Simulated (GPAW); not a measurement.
# GaAs (Amm2) in GPAW: single point with PBE

Aim: the single point of GaAs with PBE.

All numbers are computed with GPAW 26.7.0; they aren't measurements. Logs are shortened: lines on timing, memory, paths and dates and some standing lists are left out, and cuts for length are marked. The log counts tension as positive stress, the text compression.

## (1) Starting point

Symmetry: Amm2, No. 38, orthorhombic system. Conventional cell: a = 5.456 Å, b = 4.909 Å, c = 4.154 Å, α = 90.00°, β = 90.00°, γ = 90.00°. Around Ga (site symmetry mm2) lie 1 As at 1.84 Å. As (site symmetry mm2) has 1 Ga at 1.84 Å as nearest neighbours.

The cell was built by a generator and needn't be a form met in nature.

## (2) Single point, PBE

Contents of run.py:

```python
from ase.dft.bandgap import bandgap
from ase.io import read, write
from ase.units import GPa
from gpaw import GPAW, PW

atoms = read('POSCAR')

calc = GPAW(mode=PW(450),
            xc='PBE',
            kpts={'size': (4, 7, 7), 'gamma': True},
            occupations={'name': 'fermi-dirac', 'width': 0.05},
            nbands=11,
            maxiter=120,
            txt='gpaw.txt')
atoms.calc = calc
energy = atoms.get_potential_energy()
forces = atoms.get_forces()
stress = atoms.get_stress()
calc.write('gs.gpw')
write('result.traj', atoms)
print(f'Energy: {energy:.6f} eV')
print('Forces (eV/A):')
print(forces.round(4))
print('Stress (GPa):', (stress / GPa).round(3))
print('Fermi level:', round(calc.get_fermi_level(), 4), 'eV')
print(f'Gap: {bandgap(calc)[0]:.4f} eV, direct: {bandgap(calc, direct=True)[0]:.4f} eV')
```

Contents of POSCAR:

```
GaAs
1.0
    5.4563277200      0.0000000000      0.0000000000
    0.0000000000      2.4542578700      2.0771624700
    0.0000000000     -2.4542578700      2.0771624700
Ga As
1 1
Direct
    0.0000000000      0.1380064600      0.1380064600
    0.0000000000      0.6942999900      0.6942999900
```

Potentials or basis: GPAW PAW data sets (gpaw-data 1.2.1), pw.

Launch:

```
> OMP_NUM_THREADS=1 python run.py
```

gpaw.txt:

```text
__  _  _
 | _ |_)|_||  |
 |__||  | ||/\| - 26.7.0

Input parameters:
  mode=PW(ecut=450.00000000000006),
  kpts=MonkhorstPack(size=(4, 7, 7), gamma=True),
  maxiter=120,
  nbands=11,
  occupations=Occupations(name='fermi-dirac', width=0.05),
  xc=XC(name='PBE')

Diagonalizing LCAO Hamiltonian
Converting LCAO to pw mode

       As

       Ga

Atoms  # Å, Bohr magnetons
|   | symbol |        x |         y |        z |    initial magnetic moments |
|---|--------|----------|-----------|----------|-----------------------------|
| 0 |     Ga | 0.000000 |  0.000000 | 0.573324 | ( 0.0000,  0.0000,  0.0000) |
| 1 |     As | 0.000000 | -0.000000 | 2.884348 | ( 0.0000,  0.0000,  0.0000) |

Unit cell  # Å
| periodic |        x |         y |        z |  lengths |    angles |
|----------|----------|-----------|----------|----------|-----------|
|      yes | 5.456328 |  0.000000 | 0.000000 | 5.456328 | 99.514150 |
|      yes | 0.000000 |  2.454258 | 2.077162 | 3.215274 | 90.000000 |
|      yes | 0.000000 | -2.454258 | 2.077162 | 3.215274 | 90.000000 |

Number of symmetries: 4
Symmetry operations  # r_c * U_cc + t_c -> r_c
|   | kind |            matrix            |
|---|------|------------------------------|
| 0 |  E   |  1, 0, 0,  0, 1, 0,  0, 0, 1 |
| 1 |  σ   |  1, 0, 0,  0, 0, 1,  0, 1, 0 |
| 2 |  σ   | -1, 0, 0,  0, 1, 0,  0, 0, 1 |
| 3 |  C2  | -1, 0, 0,  0, 0, 1,  0, 1, 0 |

BZ-sampling:
  Number of BZ points: 196
  Number of IBZ points: 48

  Monkhorst-Pack size: [4, 7, 7]
  Monkhorst-Pack shift: [0.125, 0.0, 0.0]

K-points  # in reciprocal-cell coordinates
|     |                                coordinates |     weight |
|-----|--------------------------------------------|------------|
|   0 | (  0.00000000,   0.00000000,   0.00000000) | 0.00510204 |
|   1 | (  0.00000000,   0.14285714,  -0.14285714) | 0.01020408 |
|   2 | (  0.00000000,   0.14285714,   0.00000000) | 0.02040816 |
|   3 | (  0.00000000,   0.14285714,   0.14285714) | 0.01020408 |
|   4 | (  0.00000000,   0.28571429,  -0.28571429) | 0.01020408 |
|   5 | (  0.00000000,   0.28571429,  -0.14285714) | 0.02040816 |
|   6 | (  0.00000000,   0.28571429,   0.00000000) | 0.02040816 |
|   7 | (  0.00000000,   0.28571429,   0.14285714) | 0.02040816 |
|   8 | (  0.00000000,   0.28571429,   0.28571429) | 0.01020408 |
|   9 | (  0.00000000,   0.42857143,  -0.42857143) | 0.01020408 |
| ... |                                            |            |
|  47 | (  0.50000000,   0.42857143,   0.42857143) | 0.01020408 |

Plane wave coefficients: 1246
Cutoff: 450.00000000000006 eV

Spin-components: 1 (collinear spins)
Bands:           11
Projectors:      10
Spin-degeneracy: 2
Datatype:        complex128

Parallelization:
  kpt:    1
  domain: 1
  band:   1

Density:
  Valence electrons: 8.0
  Components: 1
  Grid points: [27 16 16]
  Charge: 0.0  # |e|

Potential:
  Grid points: [27 16 16]

species:
  Ga:
    name:    Gallium
    Z:       31.0
    valence: 3
    core:    28
    charge:  0.0  # [|e|]
    compensation charges:
      type: gauss
      rc: 0.37  # [Å]
      lmax: 2
    cutoffs:
      filter: 2.06  # [Å]
      core: 4.17  # [Å]
    projectors
    | kind |    occ | energy [eV] | rcut [Å] |
    |------|--------|-------------|----------|
    |   4s |  2.000 |      -8.945 |    1.164 |
    |   4p |  1.000 |      -2.580 |    1.164 |
    |    s |        |      18.266 |    1.164 |
    |    p |        |      24.631 |    1.164 |
    |    d |        |       0.000 |    1.164 |

    Using partial waves for Ga as LCAO basis

  As:
    name:    Arsenic
    Z:       33.0
    valence: 5
    core:    28
    charge:  0.0  # [|e|]
    compensation charges:
      type: gauss
      rc: 0.33  # [Å]
      lmax: 2
    cutoffs:
      filter: 1.87  # [Å]
      core: 2.96  # [Å]
    projectors
    | kind |    occ | energy [eV] | rcut [Å] |
    |------|--------|-------------|----------|
    |   4s |  2.000 |     -14.487 |    1.058 |
    |   4p |  3.000 |      -5.196 |    1.058 |
    |    s |        |      12.725 |    1.058 |
    |    p |        |      22.016 |    1.058 |
    |    d |        |       0.000 |    1.058 |

    Using partial waves for As as LCAO basis

Reference energy: -114387.645129  # eV

eigensolver:
  PPCG
  Converge bands: occupied
  niter=2

density mixing:
  MSR1-Mixer
  Pratt-step length: 0.05
  Maximum mixing coefficient: 0.75
  Old densities: 10
  SVD Regularization: 0.005
  Good broyden scale: 1.0
  Trust region scale: 1.0
  Backstep threshold: 4.0
  History deletion threshold: 6.0
  Fourier metric: weight=20.0, sigma=0.015

occupation numbers:
  Fermi-Dirac:
    width: 0.0500  # eV

poisson solver:
  ecut: 3600.0000000000005  # eV

xc functional:
  name: PBE with 2 nearest neighbor stencil

convergence criteria:
- Maximum [total energy] change in last 3 cyles: 0.0005 eV / valence electron
- Maximum integral of absolute [dens]ity change: 0.0001 electrons / valence electron
- Maximum integral of absolute [eigenst]ate change: 4e-08 eV^2 / valence electron
maximum number of iterations: 120

SCF iterations
|iter     | |      energy | eigst |  dens |
|---------|-|-------------|-------|-------|
|iter:   1| |   -3.333484 | -0.01 |       |
|iter:   2| |   -3.294137 | -2.09 | -0.91 |
|iter:   3| |   -3.069529 | -1.71 | -0.95 |
|iter:   4| |   -3.069528 | -3.01 | -1.60 |
|iter:   5| |   -3.070229c| -3.72 | -1.94 |
|iter:   6| |   -3.070234c| -5.32 | -2.89 |
|iter:   7| |   -3.070238c| -6.55 | -3.41 |
|iter:   8| |   -3.070237c| -7.73c| -4.08c|

Converged in 8 steps
Energy contributions relative to reference atoms: (reference = -114387.645129)

Energy contributions:
  Kinetic:          95.439988
  Coulomb:         -80.330703
  Zero:              0.133301
  External:          0.000000
  Xc:              -18.310122
  Entropy:          -0.005401
  Spinorbit:         0.000000
  ----------------------------
  Free energy:      -3.072938
  Extrapolated:     -3.070237

dipole moment: (-32.094521, -0.000000, -3.809463)  # |e|*Ang

Fermi level: 3.287
Eigenvalues  # (at kpt = [0.000, 0.000, 0.000])
| band index |      eig [eV] | occ [0-2] |
|------------|---------------|-----------|
|          0 |       -11.369 |     2.000 |
|          1 |        -0.935 |     2.000 |
|          2 |         0.814 |     2.000 |
|          3 |         3.520 |     0.019 |
|          4 |         5.101 |     0.000 |
|          5 |         6.189 |     0.000 |
|          6 |         8.496 |     0.000 |
|          7 |        11.417 |     0.000 |
|          8 |        13.419 |     0.000 |
|          9 |        14.806 |     0.000 |
|         10 |        16.903 |     0.000 |

No gap
No difference between direct/indirect transitions

Forces  # eV/Ang
|       x |        y |         z |
|---------|----------|-----------|
| 0.00000 |  0.00000 |  13.62691 |  # Ga   0
| 0.00000 | -0.00000 | -13.62689 |  # As   1

Stress tensor  # eV/Ang^3
|         x |         y |         z |
|-----------|-----------|-----------|
| -0.000005 |  0.000000 |  0.000000 |
|  0.000000 | -0.134344 |  0.000000 |
|  0.000000 |  0.000000 | -0.646182 |

# Writing to gs.gpw (mode='')
```

It took 9.9 s on 1 thread of Arm Neoverse V1, shared host; peak memory 0.15 GiB.

What came out:

```yaml
Free_energy: -3.0729 eV
Pressure: 41.7 GPa
Largest_force: 13.627 eV/Å
Band_gap_on_the_k_mesh: none (metal or under the smearing width)
```

Forces on the atoms (eV/Å):
```
Ga    0.000   0.000  13.627
As    0.000   0.000 -13.627
```

Caveat: the cutoff is short for stress and forces, so pressures can be off by a GPa or more; the pressure on the cell as given is tens of GPa; this functional lacks dispersion, which binds the layers, so the pressure and a relaxed spacing across them are unreliable.
